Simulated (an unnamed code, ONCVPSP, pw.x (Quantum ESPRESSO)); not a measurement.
# ruthenium (Ru): does the ONCV potential hold in the solid?

ONCVPSP 4.0.1.1 (patched build) input, shortened (lines: element, Z, core and valence counts, functional; n l f; lmax; l rc ep ncon nbas qcut; lloc lpopt rc5 dvloc0; l nproj debl; icmod fcfact rcfact), PBE, scalar-relativistic:

```
  Ru 44.00    6    4        4      upf
    1    0    2.00
    2    0    2.00
    2    1    6.00
    3    0    2.00
    3    1    6.00
    3    2   10.00
    4    0    2.00
    4    1    6.00
    4    2    7.00
    5    0    1.00
    2
    0    1.90    0.00    4    8    6.30
    1    1.80    0.00    4    7    7.30
    2    2.00    0.00    4    8    9.30
    1    5    1.80    0.00
    0    3    3.70
    1    0    3.60
    2    1    3.30
    3    3.75    1.25
```

Atomic tests: cutoffs needed: 24 Ha and 28 Ha (the cutoffs (Ha) at which the residual kinetic energy of the hardest occupied pseudo-wave falls to 1 and 0.1 mHa per electron); ghost test: no bound ghost flagged; no localised positive-energy state flagged; largest excitation error: +56 meV (all-electron minus pseudo) for 4s2 4p6 4d5 5s0, out of 4 test configurations.

Crystal test: bcc Ru in pw.x 7.5, no spin, 15³ k-points, Fermi–Dirac smearing 0.01 Ry, cutoffs 70/280 Ry. The reference is all-electron LAPW (unnamed code) with the same functional, mesh and smearing; V0 and B0 come from Birch–Murnaghan fits to the pressures at five volumes. Errors are pseudo minus all-electron; Δ is the rms difference of the E(V) curves that follow from these fits, minima aligned, over ±6 % about the mean V0. Mesh and smearing are coarse, so the numbers serve the comparison and aren't converged zero-temperature values; the lattice is a test structure that the element need not adopt.

| V (Å³/atom) | P all-electron (GPa) | P pseudo (GPa) |
| --- | --- | --- |
| 13.482 | 18.03 | 7.22 |
| 13.837 | 9.23 | -0.92 |
| 14.192 | 1.63 | -7.92 |
| 14.547 | -4.93 | -13.94 |
| 14.902 | -10.59 | -19.12 |

All-electron: a0 = 3.056 Å (V0 = 14.28 Å³/atom), B0 = 274.2 GPa.

Pseudopotential: mean pressure error (GPa): -9.61; a0 (Å): 3.022; a0 error (%): -1.14; B0 error (%): +8.9; Δ (meV/atom): 30.1. This is a poor potential for the solid.

Question: At the middle volume, how do free energy and pressure move when the wave cutoff is lowered (ecutrho kept at four times it)?

Answer:

```
cutoff (Ry)  shift of F (meV/atom)  shift of P (GPa)
         32                +2818.3           -123.08
         42                 +467.4            -29.75
         56                  +19.7             -2.10
```

The run at the middle volume (120 k-points, 8 iterations) took about 11 s on one core of a shared host (AMD EPYC 9R45 96-Core Processor, 96 threads, 376 GiB, load 53).
